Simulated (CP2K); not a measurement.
# How the settings of CP2K move a run on MgI$_{2}$

Simulated with CP2K 2026.2. This is a test of settings. The cell was built from a prototype and was relaxed with r2SCAN+rVV10 in plane waves (unnamed code). Not every such cell is a known phase. All runs are without spin polarisation.

The symmetry is P-3m1 (No. 164, trigonal); a = 4.157 Å, c = 6.873 Å in the conventional setting, 34.29 Å³ an atom. Mg is surrounded by 6 I at 2.92 Å; I is surrounded by 3 Mg at 2.92 Å.

The base run uses PBE in the DZVP-MOLOPT-SR basis.

```
&GLOBAL
 PROJECT run
 RUN_TYPE ENERGY_FORCE
 PRINT_LEVEL LOW
&END GLOBAL
&FORCE_EVAL
 METHOD QS
 STRESS_TENSOR ANALYTICAL
 &DFT
  BASIS_SET_FILE_NAME BASIS_MOLOPT
  POTENTIAL_FILE_NAME GTH_POTENTIALS
  &QS
   EXTRAPOLATION USE_GUESS
  &END QS
  &MGRID
   CUTOFF 700
   REL_CUTOFF 50
  &END MGRID
  &XC
   &XC_FUNCTIONAL PBE
   &END XC_FUNCTIONAL
  &END XC
  &KPOINTS
   SCHEME MONKHORST-PACK 5 5 3
   SYMMETRY F
   FULL_GRID F
  &END KPOINTS
  &SCF
   ADDED_MOS 9
   EPS_SCF 1e-6
   MAX_SCF 80
   &DIAGONALIZATION
   &END DIAGONALIZATION
   &MIXING
    METHOD BROYDEN_MIXING
    ALPHA 0.3
   &END MIXING
   &SMEAR
    METHOD FERMI_DIRAC
    ELECTRONIC_TEMPERATURE [K] 232
   &END SMEAR
   &PRINT
    &ITERATION_INFO
    &END ITERATION_INFO
   &END PRINT
  &END SCF
  &PRINT
   &BAND_STRUCTURE
    FILE_NAME bands.bs
    ADDED_MOS 6
    &KPOINT_SET
     UNITS B_VECTOR
     SPECIAL_POINT 0.00000000 0.00000000 0.00000000
     NPOINTS 0
    &END KPOINT_SET
    &KPOINT_SET
     UNITS B_VECTOR
     SPECIAL_POINT 0.50000000 0.00000000 0.00000000
     NPOINTS 0
    &END KPOINT_SET
    &KPOINT_SET
     UNITS B_VECTOR
     SPECIAL_POINT 0.33333333 0.33333333 0.00000000
     NPOINTS 0
    &END KPOINT_SET
    &KPOINT_SET
     UNITS B_VECTOR
     SPECIAL_POINT 0.00000000 0.00000000 0.50000000
     NPOINTS 0
    &END KPOINT_SET
    &KPOINT_SET
     UNITS B_VECTOR
     SPECIAL_POINT 0.50000000 0.00000000 0.50000000
     NPOINTS 0
    &END KPOINT_SET
    &KPOINT_SET
     UNITS B_VECTOR
     SPECIAL_POINT 0.33333333 0.33333333 0.50000000
     NPOINTS 0
    &END KPOINT_SET
    &KPOINT_SET
     UNITS B_VECTOR
     SPECIAL_POINT 0.00000000 0.46875000 0.32291700
     NPOINTS 0
    &END KPOINT_SET
   &END BAND_STRUCTURE
  &END PRINT
 &END DFT
 &SUBSYS
  &CELL
   A 4.15721305 0.00000000 0.00000000
   B -2.07860652 3.60025211 0.00000000
   C 0.00000000 -0.00000000 6.87332525
  &END CELL
  &COORD
   SCALED
   Mg 0.00000000 -0.00000000 -0.00000000
   I 0.33333333 0.66666667 0.24262210
   I 0.66666667 0.33333333 0.75737790
  &END COORD
  &KIND Mg
   BASIS_SET DZVP-MOLOPT-SR-GTH
   POTENTIAL GTH-PBE
  &END KIND
  &KIND I
   BASIS_SET DZVP-MOLOPT-SR-GTH
   POTENTIAL GTH-PBE
  &END KIND
 &END SUBSYS
 &PRINT
  &STRESS_TENSOR
  &END STRESS_TENSOR
  &FORCES
  &END FORCES
 &END PRINT
&END FORCE_EVAL
```

Command: `cp2k.psmp -i run.inp`. It took 8.6 s on 2 threads of Arm Neoverse V1, on a shared host, peak memory 0.48 GiB.

It converged with a gap of 3.47 eV and a pressure of 2.02 GPa (positive in compression). Pressures on CP2K's grid carry noise of some tenths of a GPa.

Each further run moved one setting: ALPHA (mixing weight); EPS_SCF (SCF threshold); CUTOFF (density grid cutoff in Ry); ELECTRONIC_TEMPERATURE (smearing temperature in K). Changes are from the base run, which isn't itself converged in every setting; energies of another Hamiltonian, functional, basis or charge aren't compared, and those at a high electronic temperature are mostly its entropy term. CP2K's gap is over the listed points.

```tsv
setting	how it ended	gap change (eV)	energy change (meV/atom)	pressure change (GPa)	time (s)
ALPHA = 0.05	converged	0.00	0.0	0.00	9.8
EPS_SCF = 1e-9	converged	0.00	0.0	0.00	12
CUTOFF = 280	converged	-0.03	256.9	-5.41	4.8
EPS_SCF = 1e-4	converged	0.00	0.0	0.00	5.6
ELECTRONIC_TEMPERATURE = 3000	converged	0.00	-0.1	0.00	8.1
CUTOFF = 30 (poor on purpose)	converged	-3.85	1716023.9	-15925.67	5
```

ALPHA = 0.05 changes nothing that matters here. EPS_SCF = 1e-9 changes nothing that matters here. EPS_SCF = 1e-4 changes nothing that matters here. ELECTRONIC_TEMPERATURE = 3000 changes nothing that matters here.

No spin-orbit coupling is included; it can move band edges with weight on the heavy atoms by tenths of an eV.
